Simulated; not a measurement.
# LaAg (CsCl type): zero-pressure volume and bulk modulus with BLYP + D3(BJ)

The task here is to estimate one member of a computed series from the others.

Program: an electronic-structure code. Level of theory: DFT BLYP + D3(BJ), scalar-relativistic, plane waves, PAW. These are calculated values, not measurements.

1 further run of the same task is left out (it didn't finish).

## Starting point

It takes space group Pm-3m (No. 221, cubic). Conventional cell: a = 3.760 Å, b = 3.760 Å, c = 3.760 Å, α = 90.00°, β = 90.00°, γ = 90.00°. La (site symmetry m-3m) is surrounded by 8 Ag at 3.26 Å. Ag (site symmetry m-3m) is surrounded by 8 La at 3.26 Å.

Coordinates:

```
La Ag
1.0
     3.76000    0.00000    0.00000
     0.00000    3.76000    0.00000
     0.00000    0.00000    3.76000
La Ag
1 1
Cartesian
  0.0000 0.0000 0.0000
  1.8800 1.8800 1.8800
```

An earlier run on this cell at PBE gave 3.08 GPa at 26.579 Å³/atom (8×8×8 mesh), metallic. The cell is compressed at this level.

The first run:

Contents of input.yaml:

```yaml
crystal:
  lattice:
    - [3.7600005659, 0.0, 0.0]
    - [0.0, 3.7600005659, 0.0]
    - [0.0, 0.0, 3.7600005659]
  atoms:
    - { symbol: La, position: [0.0, 0.0, 0.0] }
    - { symbol: Ag, position: [0.5, 0.5, 0.5] }
basis:
  ecutwfc: 420
  ecutrho_ratio: 4
kpoints:
  mp_grid: { grid: [8, 8, 8] }
hamiltonian:
  xc: blyp
  dispersion: d3bj
scf:
  occupations: { method: gaussian, width: 0.05 }
output:
  forces: true
  stress: true
  eigenvalues: true
```

Run with:

```
> dft run input.yaml --threads 4 --pin off --max-ram 6144MiB --backend cpu --events-out ev --progress --plain --runs-dir out
```

Steps of the session up to this table: At the given cell; Stepping to 26.472 Å³/atom; Volume × 0.98 of the new zero; Volume × 1.02 of the new zero; Volume × 0.96 of the new zero; Volume × 1.04 of the new zero.

One table of the session follows, with a row left open; its other results are not shown here.

It belongs to the step «Energy and pressure against volume». 

| volume (Å³/atom) | energy (meV/atom) | pressure (GPa) |
| --- | --- | --- |
| 25.413 | 8.73 | 2.69 |
| 25.943 | 2.15 | 1.29 |
| 26.472 | 0.00 | 0.04 |
| 27.002 | ? | ? |
| 27.531 | 7.16 | -2.12 |

**Question.** Estimate the row for volume (Å³/atom) = 27.002.

Worked estimate for «energy (meV/atom)». A straight line through the neighbours (26.472, 0.00) and (27.531, 7.16) gives 0.00 + (7.16 − 0.00) × (27.002 − 26.472) / (27.531 − 26.472) = 3.58; a parabola fitted to 3 rows on both sides gives 1.67.

As computed: energy (meV/atom): 1.80; pressure (GPa): -1.10. In «energy (meV/atom)» the line misses by +1.78 and the parabola by -0.13.

Timing: 7 of the runs behind this (inputs of 2 atoms) took 0.72 to 0.86 s of wall time each (median 0.85 s), on 4 threads of Arm Neoverse V1. Among them: PBE single point, 0.72 s. The hosts were shared, and the program was a development build.
